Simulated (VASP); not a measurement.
# Si: A machine-learned force field beside DFT: cell, elastic constants, vibrations

Si, Fd-3m (no. 227), 8 atoms in the cell. PBE, machine-learned force field beside DFT: cell, elastic constants, modes; PAW potentials Si (PBE set).

Atoms in the training cell: 64; Temperature the field is meant for (K): 300.

## Input

INCAR.step1:
```
SYSTEM = Si
PREC     = Accurate       ! precision mode
ENCUT    = 320            ! plane-wave cutoff, eV
EDIFF    = 1E-7           ! SCF threshold, eV
ISMEAR   = 0              ! smearing method
SIGMA    = 0.05           ! smearing width, eV
ALGO     = Normal         ! electronic algorithm
LREAL    = .FALSE.        ! projectors in reciprocal space
LASPH    = .TRUE.         ! aspherical terms in the spheres
NELM     = 80             ! most SCF steps
NELMIN   = 4            
LWAVE    = .FALSE.        ! write WAVECAR
LCHARG   = .FALSE.        ! write CHGCAR
GGA      = PE             ! functional
IBRION   = 2              ! ionic algorithm
ISIF     = 3              ! what is computed and relaxed
NSW      = 80             ! ionic steps
EDIFFG   = -0.002         ! ionic threshold
KPAR     = 8             
```

INCAR.step2, as INCAR.step1 but for:
```
- EDIFF = 1E-7
- IBRION = 2
- NSW = 80
- EDIFFG = -0.002
+ EDIFF = 1E-8
+ IBRION = 6
+ NFREE = 2
+ POTIM = 0.015
+ NSW = 1
```

INCAR.step3:
```
SYSTEM = Si
ML_LMLFF = .TRUE.       
ML_MODE  = run          
LWAVE    = .FALSE.        ! write WAVECAR
LCHARG   = .FALSE.        ! write CHGCAR
IBRION   = 2              ! ionic algorithm
ISIF     = 3              ! what is computed and relaxed
NSW      = 300            ! ionic steps
EDIFFG   = -0.002         ! ionic threshold
```

INCAR.step4, as INCAR.step3 but for:
```
- IBRION = 2
- NSW = 300
- EDIFFG = -0.002
+ IBRION = 6
+ NFREE = 2
+ POTIM = 0.015
+ NSW = 1
```

KPOINTS.step1:
```
k-points
0
Gamma
  4 4 4
```

KPOINTS.step3:
```
k-points
0
Gamma
  1 1 1
```

POSCAR.step1:
```
Si
1.0
    5.4437023730      0.0000000000      0.0000000000
    0.0000000000      5.4437023730      0.0000000000
    0.0000000000      0.0000000000      5.4437023730
Si
8
Direct
    0.5000000000      0.0000000000      0.5000000000
    0.2500000000      0.2500000000      0.2500000000
    0.5000000000      0.5000000000      0.0000000000
    0.2500000000      0.7500000000      0.7500000000
    0.0000000000      0.0000000000      0.0000000000
    0.7500000000      0.2500000000      0.7500000000
    0.0000000000      0.5000000000      0.5000000000
    0.7500000000      0.7500000000      0.2500000000
```

Commands (each step's output is kept before the next begins):
```
cat potpaw_PBE.64/Si/POTCAR > POTCAR
cp INCAR.step1 INCAR
cp KPOINTS.step1 KPOINTS
cp POSCAR.step1 POSCAR
mpirun -np 8 vasp_std > vasp.out
cp CONTCAR POSCAR
cp INCAR.step2 INCAR
mpirun -np 8 vasp_std > vasp.out
cp ../ML_FF.fit ML_FF
cp INCAR.step3 INCAR
cp KPOINTS.step3 KPOINTS
cp POSCAR.step1 POSCAR
mpirun -np 1 vasp_gam > vasp.out
cp CONTCAR POSCAR
cp INCAR.step4 INCAR
mpirun -np 1 vasp_gam > vasp.out
```

## Result

- Volume (Å³/atom), DFT: 20.425
- Volume (Å³/atom), force field: 20.594
- Bulk modulus (GPa), DFT: 90
- Bulk modulus (GPa), force field: 91
- Shear modulus (GPa), DFT: 63
- Shear modulus (GPa), force field: 64
- Volume error (%): 0.83
- Frequency error, modes paired by rank (cm⁻¹): 9.0

Elastic constants (GPa):

|  | DFT | Force field |
|---|---|---|
| C11 | 154.4 | 156.1 |
| C12 | 57.3 | 58.1 |
| C13 | 57.3 | 58.1 |
| C22 | 154.4 | 156.1 |
| C23 | 57.3 | 58.1 |
| C33 | 154.4 | 156.1 |
| C44 | 75.1 | 76.5 |
| C55 | 75.1 | 76.5 |
| C66 | 75.1 | 76.5 |

Modes of this cell (cm⁻¹):

| Mode | DFT | Force field |
|---|---|---|
| 1 | 0.0 | 0.0 |
| 2 | 0.0 | 0.0 |
| 3 | 0.0 | 0.0 |
| 4 | 145.7 | 133.1 |
| 5 | 145.7 | 133.1 |
| 6 | 145.7 | 133.1 |
| 7 | 145.7 | 133.1 |
| 8 | 145.7 | 133.1 |
| 9 | 145.7 | 133.1 |
| 10 | 401.6 | 391.6 |
| 11 | 401.6 | 391.6 |
| 12 | 401.6 | 391.6 |
| 13 | 401.6 | 391.6 |
| 14 | 401.6 | 391.6 |
| 15 | 401.6 | 391.6 |
| 16 | 447.2 | 439.9 |
| 17 | 447.2 | 439.9 |
| 18 | 447.2 | 439.9 |
| 19 | 447.2 | 439.9 |
| 20 | 447.2 | 439.9 |
| 21 | 447.2 | 439.9 |
| 22 | 504.0 | 509.0 |
| 23 | 504.0 | 509.0 |
| 24 | 504.0 | 509.0 |

ML_LOGFILE:
```
ML_LOGFILE 0.2.5

* MEMORY INFORMATION ********************

Estimated memory consumption for ML force field generation (MB):

Persistent allocations for force field  :      3.9
|
|-- CMAT for basis  :      0.1
|-- SINV for basis  :      0.2
|-- FMAT for basis  :      0.0
|-- DESC for basis  :      0.3
|-- DESC product matrix  :      0.1

Persistent allocations for ab initio data     :      0.1
|
|-- Ab initio data  :      0.0
|-- Ab initio data (new)  :      0.1

Temporary allocations for sparsification  :      0.0
|
|-- SVD matrices  :      0.0

Other temporary allocations  :      1.8
|
|-- Descriptors  :      0.0
|-- Regression  :      0.0
|-- Prediction  :      1.8

Total memory consumption  :      5.8

********************

* MACHINE LEARNING SETTINGS ********************

General settings
------------------------------------------------------------
Machine learning operation mode in strings (supertag)  :           run (I) ML_MODE
Machine learning operation mode  :             2     ML_ISTART
Machine learning force field type  :        kernel     ML_TYPE
Controls the verbosity of the output at each MD step when machine learning is used  :             0     ML_OUTPUT_MODE
[... 200 lines left out ...]

Program part                                         system clock (sec)       cpu time (sec)
---------------------------------------------------|--------------------|-------------------
Setup (file I/O, parameters,...)                   |              0.042 |              0.042
Descriptor and design matrix                       |              0.000 |              0.000
Sparsification of configurations                   |              0.001 |              0.001
Regression                                         |              0.000 |              0.000
Prediction                                         |              0.009 |              0.009
---------------------------------------------------|--------------------|-------------------
TOTAL                                              |              0.051 |              0.051

********************
```

ML_LOGFILE.step3:
```
ML_LOGFILE 0.2.5

* MEMORY INFORMATION ********************

Estimated memory consumption for ML force field generation (MB):

Persistent allocations for force field  :      3.9
|
|-- CMAT for basis  :      0.1
|-- SINV for basis  :      0.2
|-- FMAT for basis  :      0.0
|-- DESC for basis  :      0.3
|-- DESC product matrix  :      0.1

Persistent allocations for ab initio data     :      0.1
|
|-- Ab initio data  :      0.0
|-- Ab initio data (new)  :      0.1

Temporary allocations for sparsification  :      0.0
|
|-- SVD matrices  :      0.0

Other temporary allocations  :      1.8
|
|-- Descriptors  :      0.0
|-- Regression  :      0.0
|-- Prediction  :      1.8

Total memory consumption  :      5.8

********************

* MACHINE LEARNING SETTINGS ********************

General settings
------------------------------------------------------------
Machine learning operation mode in strings (supertag)  :           run (I) ML_MODE
Machine learning operation mode  :             2     ML_ISTART
Machine learning force field type  :        kernel     ML_TYPE
Controls the verbosity of the output at each MD step when machine learning is used  :             0     ML_OUTPUT_MODE
[... 190 lines left out ...]

Program part                                         system clock (sec)       cpu time (sec)
---------------------------------------------------|--------------------|-------------------
Setup (file I/O, parameters,...)                   |              0.042 |              0.042
Descriptor and design matrix                       |              0.000 |              0.000
Sparsification of configurations                   |              0.001 |              0.001
Regression                                         |              0.000 |              0.000
Prediction                                         |              0.002 |              0.002
---------------------------------------------------|--------------------|-------------------
TOTAL                                              |              0.044 |              0.044

********************
```

VASP 6.6.1 took 50 s on 8 cores (Intel Xeon 6975P-C (Granite Rapids)), a shared host.
